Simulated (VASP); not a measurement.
A run of VASP 6.6.1 is set up as follows.

File INCAR:

```
PREC = Accurate ; ENCUT = 520
EDIFF = 1E-7 ; ISMEAR = 0
SIGMA = 0.05 ; LREAL = False
LASPH = True ; NELM = 120
ALGO = Fast ; ISIF = 2
LWAVE = False ; LCHARG = True
LMAXMIX = 6 ; LDAU = True
LDAUTYPE = 2 ; LDAUL = 3 -1
LDAUU = 2 0 ; LDAUJ = 0 0
LDAUPRINT = 1 ; GGA = PS
LELF = True ; LVHAR = True
```

Contents of KPOINTS:

```
Automatic mesh
0
Gamma
  7 7 7
```

POSCAR

```
CeO
1.0
    2.8880971600      0.0000000000      0.0000000000
    0.0000000000      2.8880971600      0.0000000000
    0.0000000000      0.0000000000      2.8880971600
Ce O
1 1
Direct
    0.0000000000      0.0000000000      0.0000000000
    0.5000000000      0.5000000000      0.5000000000
```

Potentials or basis: VASP PAW PBE potentials, release 64 (Ce, O).

Run with:

```sh
$ cat potpaw_PBE.64/Ce/POTCAR potpaw_PBE.64/O/POTCAR > POTCAR
$ mpirun -np 1 vasp_std > vasp.out
```

**Question.** Predict the pressure.

**Answer.** 34.9 GPa.

**Question.** Estimate the band gap on the k mesh.

**Answer.** None (metal or under the smearing width).

Eigenvalues of the final occupation matrices:
| site | spin | trace | eigenvalues |
| --- | --- | --- | --- |
| site 1 f | 1 | 0.57 | 0.04 0.05 0.05 0.05 0.13 0.13 0.13 |
| site 1 f | 2 | 0.57 | 0.04 0.05 0.05 0.05 0.13 0.13 0.13 |

Caveat: the pressure on the cell as given is tens of GPa; the PAW data sets were made with another functional, which shifts forces and pressure a little; the run has no spin polarisation; U without spin polarisation on a metal has little footing. The run has no spin-orbit coupling, so splittings on Ce are missing.

The PBEsol+U single point behind this (2 atoms in its input) took 38 s (wall time) on one MPI rank of Intel Xeon Platinum 8488C (Sapphire Rapids). The host was shared with other jobs.
